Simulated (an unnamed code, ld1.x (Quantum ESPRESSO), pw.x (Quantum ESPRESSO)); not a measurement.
## From atom to crystal: PAW potential for Si (Z = 14)

silicon (Si), PAW, made with ld1.x (Quantum ESPRESSO) 7.5 (PBEsol, scalar-relativistic). Core [Ne], reference 3s2 3p1 (charge +1). Waves: 3s (bound): rcut 1.35, rcutus 1.45 bohr; 3s channel at 1.15 Ry: rcut 1.35, rcutus 1.45 bohr; 3p (bound): rcut 1.85, rcutus 2.10 bohr; 3p channel at -0.45 Ry: rcut 1.85, rcutus 2.10 bohr; 3d channel at 0.2 Ry: rcut 1.75, rcutus 2.05 bohr. Local part: all-electron potential smoothed inside 1.20 bohr (lloc = -2). Core correction: a·sin(br)/r model core, default radius (core density twice the valence density). Augmentation charge: PSQ, radius 1.25 bohr.

Atomic tests: cutoffs needed: 15 Ry and 21 Ry (the cutoffs (Ry, on a coarse ladder) from which the occupation-weighted sum of valence levels, in a spherical-Bessel basis at the reference potential, stays within 10 and 1 mRy of its value at 400 Ry); ghost test: ghost state, extra bound levels that the all-electron valence spectrum of the same l lacks: s at -10.8 eV; a true bound ghost makes a file unfit for plane-wave use (spherical-Bessel basis up to 400 Ry, 20 bohr box); configuration tests: 3 of 7 tests not solved or not reliable.

Crystal test: fcc Si in pw.x 7.5, no spin, 15³ k-points, Fermi–Dirac smearing 0.01 Ry, cutoffs 40/420 Ry. The reference is all-electron LAPW (unnamed code) with the same functional, mesh and smearing; V0 and B0 come from Birch–Murnaghan fits to the pressures at five volumes. Errors are pseudo minus all-electron; Δ is the rms difference of the E(V) curves that follow from these fits, minima aligned, over ±6 % about the mean V0. Mesh and smearing are coarse, so the numbers serve the comparison and aren't converged zero-temperature values; the lattice is a test structure that the element need not adopt.

| V (Å³/atom) | P all-electron (GPa) | P pseudo (GPa) |
| --- | --- | --- |
| 13.301 | 5.73 | 6.85 |
| 13.651 | 2.91 | 3.91 |
| 14.001 | 0.43 | 1.33 |
| 14.351 | -1.75 | -0.93 |
| 14.701 | -3.67 | -2.93 |

All-electron: a0 = 3.832 Å (V0 = 14.07 Å³/atom), B0 = 91.1 GPa.

Pseudopotential: mean pressure error (GPa): +0.91; a0 (Å): 3.844; a0 error (%): +0.32; B0 error (%): -0.1; Δ (meV/atom): 2.7. Note: ghost state, extra bound levels that the all-electron valence spectrum of the same l lacks: s at -10.8 eV. A true bound ghost makes a file unfit for plane-wave use. Atomic configuration tests: 3 of 7 tests not solved or not reliable. The logarithmic derivative shows an extra or strongly shifted pseudo pole above the reference energy (s near -0.88 Ry).

At the middle volume, how do free energy and pressure move when the wave cutoff is lowered (ecutrho held at 420 Ry)?

| cutoff (Ry) | shift of F (meV/atom) | shift of P (GPa) |
| --- | --- | --- |
| 18 | +30.3 | -1.24 |
| 24 | +8.7 | -0.02 |
| 32 | +3.9 | -0.10 |

The run at the middle volume (120 k-points, 7 iterations) took about 15 s on one core of a shared host (Intel(R) Xeon(R) Platinum 8488C, 192 threads, 744 GiB, load 93).
